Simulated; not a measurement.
Li2IF, ordered on the rocksalt lattice (P4/mmm) with 4 atoms a cell, relaxed with r2SCAN: 5 runs in a plane-wave code, each a calculation of independent-particle optics. The symmetry is P4/mmm (No. 123, tetragonal); conventional cell a = 3.888 Å, c = 5.178 Å, 19.57 Å³ an atom. F is surrounded by 6 Li at 2.59–2.75 Å; Li is surrounded by 2 F at 2.59 Å and 4 I at 2.75 Å; I is surrounded by 6 Li at 2.59–2.75 Å; Li is surrounded by 2 I at 2.59 Å and 4 F at 2.75 Å. All values are calculated for a non-magnetic cell, which may be hypothetical.

```
CELL_PARAMETERS angstrom
3.88842 0.00000 0.00000
0.00000 3.88842 0.00000
0.00000 0.00000 5.17753
ATOMIC_POSITIONS crystal
F 0.00000 0.00000 0.00000
Li 0.00000 0.00000 0.50000
I 0.50000 0.50000 0.50000
Li 0.50000 0.50000 0.00000
```

On meshes this coarse, single peaks can be features of the mesh. No local fields, no excitons; the zone sum runs over the cells of the mesh, and ε∞ includes the bands left out of the spectrum. Up to four peaks are listed, those above 15 % of the tallest and inside the complete range; the four can differ from row to row. Rows marked drawn have settings drawn at random (some not listed).

```tsv
functional	k mesh	broadening (eV)	scissors (eV)	range (eV)	settings	direct gap on the mesh before scissors (eV)	ε∞ xx	ε∞ yy	ε∞ zz	complete up to (eV)	tallest peaks of mean ε₂ (eV)
PBE	6×6×4	0.1	0.00	0–18	chosen	4.25	3.51	3.51	3.25	18.0	6.75 7.70 8.20 8.95
r2SCAN	6×6×4	0.1	0.00	0–18	chosen	4.81	3.20	3.20	2.99	18.0	7.45 8.50 8.85 9.75
LDA	6×6×4	0.1	0.00	0–18	chosen	3.98	3.62	3.62	3.34	18.0	6.15 6.65 7.70 8.80
PBE	6×6×4	0.1	1.03 (to HSE06)	0–18	chosen	4.25	3.23	3.23	3.01	18.0	7.75 8.70 9.20 10.00
r2SCAN	4×4×4	0.25	0.30	0–20	drawn	4.81	3.13	3.13	2.93	20.0	7.70 9.10 10.05
```

Spin-orbit coupling is left out, which matters wherever the heavy atoms make up the band edges.

Cost: 5 timed runs behind this (inputs of 4 atoms) took 25 to 42 s of wall time each (median 28 s), on 4 threads of Intel Xeon at 2.5 GHz (Skylake/Cascade Lake). Launch command: `dft run input.yaml --threads 4 --pin off --max-ram 3686MiB --backend cpu --events-out ev --progress --plain --runs-dir out`. The hosts were shared with other jobs. The program was a development build.
